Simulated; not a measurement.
Computed with an electronic-structure code, DFT PBE, scalar-relativistic, plane waves, PAW. Settings: cutoff 420 eV, Γ-centred meshes spaced at most about 0.3 Å⁻¹ (2π included), Gaussian smearing. No spin polarisation.

Each guess is relaxed in cell and atoms at zero pressure, on a coarse mesh first where it starts far from rest and then on a converged one. The steps can't lower the symmetry of the start, but it can rise. Energies are static (0 K, no zero-point motion).

Two unrelaxed guesses for SiGe3O8:

A.

```
CELL_PARAMETERS angstrom
4.81389 -3.17599 0.00000
4.81389 3.17599 0.00000
0.00000 0.00000 4.76008
ATOMIC_POSITIONS crystal
Si 0.00000 0.00000 0.00000
Ge 0.50000 0.50000 0.00000
Ge 0.00000 0.50000 0.50000
Ge 0.50000 0.00000 0.50000
O 0.84800 0.84800 0.29200
O 0.34800 0.34800 0.29200
O 0.65200 0.65200 0.70800
O 0.15200 0.15200 0.70800
O 0.84800 0.34800 0.20800
O 0.34800 0.84800 0.20800
O 0.15200 0.65200 0.79200
O 0.65200 0.15200 0.79200
```

B.

```
CELL_PARAMETERS angstrom
4.68635 0.00000 0.00000
0.00000 4.68635 0.00000
0.00000 0.00000 6.62751
ATOMIC_POSITIONS crystal
Si 0.50000 0.50000 0.50000
Ge 0.00000 0.00000 0.00000
Ge 0.50000 0.00000 0.25000
Ge 0.00000 0.50000 0.75000
O 0.50000 0.75000 0.37500
O 0.00000 0.25000 0.87500
O 0.50000 0.25000 0.37500
O 0.00000 0.75000 0.87500
O 0.75000 0.00000 0.12500
O 0.25000 0.50000 0.62500
O 0.25000 0.00000 0.12500
O 0.75000 0.50000 0.62500
```

Task: Which guess leads to the lower structure, and by how much?

Result: A ends lower, by 40 meV/atom. A: C2/m at 12.1 Å³/atom → C2/m at 9.3 Å³/atom; B: P-4m2 at 12.1 Å³/atom → P-4m2 at 20.3 Å³/atom. Counting O atoms around Ge and Si (those within 1.25 times the shortest such distance or 1.15 times the sum of covalent radii, 1.27 where that leaves under three), the end of A has Si 6, Ge 6 and the end of B has Si 4, Ge 4. End of A. Conventional cell: a = 8.829 Å, b = 5.706 Å, c = 4.430 Å, β = 90.2°. Around Si lie 6 O at 1.80–1.87 Å; Ge on a site of symmetry 2/m is surrounded by 6 O at 1.91 Å; O on a site of symmetry m has 1 Si at 1.87 Å and 2 Ge at 1.90 Å; 3 more sites not described. End of B. Conventional cell: a = 5.556 Å, c = 7.885 Å. Si is surrounded by 4 O at 1.62 Å; around Ge on a site of symmetry -4m2 lie 4 O at 1.73 Å; O on its first site is surrounded by 1 Si at 1.62 Å and 1 Ge at 1.74 Å; 2 more sites not described.

Cells without such a test can be saddle points. Shaken at random and relaxed again, the end of A came back. Neither end is the lowest form computed: that has space group P-4 (No. 81) and lies 62 meV/atom below the better end. Some structure types and database cells were kept out of the candidates from the start, so a known form may be missing.
